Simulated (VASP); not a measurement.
Cu2Te:

```
Te Cu
1.0
     0.00000    3.05957    3.05957
     3.05957    0.00000    3.05957
     3.05957    3.05957    0.00000
Te Cu
1 2
Direct
  0.00000 0.00000 0.00000
  0.25000 0.25000 0.25000
  0.75000 0.75000 0.75000
```

The cell was built by a generator and needn't be a form met in nature.

Base run:

```yaml
Program: VASP 6.6.1
Functional: r2SCAN
Potentials_or_basis: VASP PAW PBE potentials, release 64 (Te, Cu)
Cutoff: 520 eV
k_mesh: 6 × 6 × 6
Occupations: fermi-dirac, width 0.02 eV
Spin: no spin polarisation
```

Its results: band gap on the k mesh 0.29 eV, direct; pressure 0.0 GPa.

Question: The run is repeated on the same cell with these changes: functional from r2SCAN to PBE. What comes out?

Answer: Band gap on the k mesh none (metal or under the smearing width); pressure 2.2 GPa.

r2SCAN gives the wider gap, since meta-GGAs in the generalised Kohn-Sham scheme recover part of the derivative discontinuity.

Caveats: the PAW data sets were made with another functional, which shifts forces and pressure a little (some runs); spin-orbit coupling is left out, which moves the levels of the heavy elements (some runs).

A k mesh can miss the band edges.

Wall-clock times with 3 atoms in the input: PBE single point, 15 s; r2SCAN single point, 51 s. They ran on one MPI rank of Intel Xeon Platinum 8488C (Sapphire Rapids). Launch command: `mpirun -np 1 vasp_std > vasp.out`. The times give a sense of scale, and aren't a controlled comparison. The hosts were shared, so the times are rough.
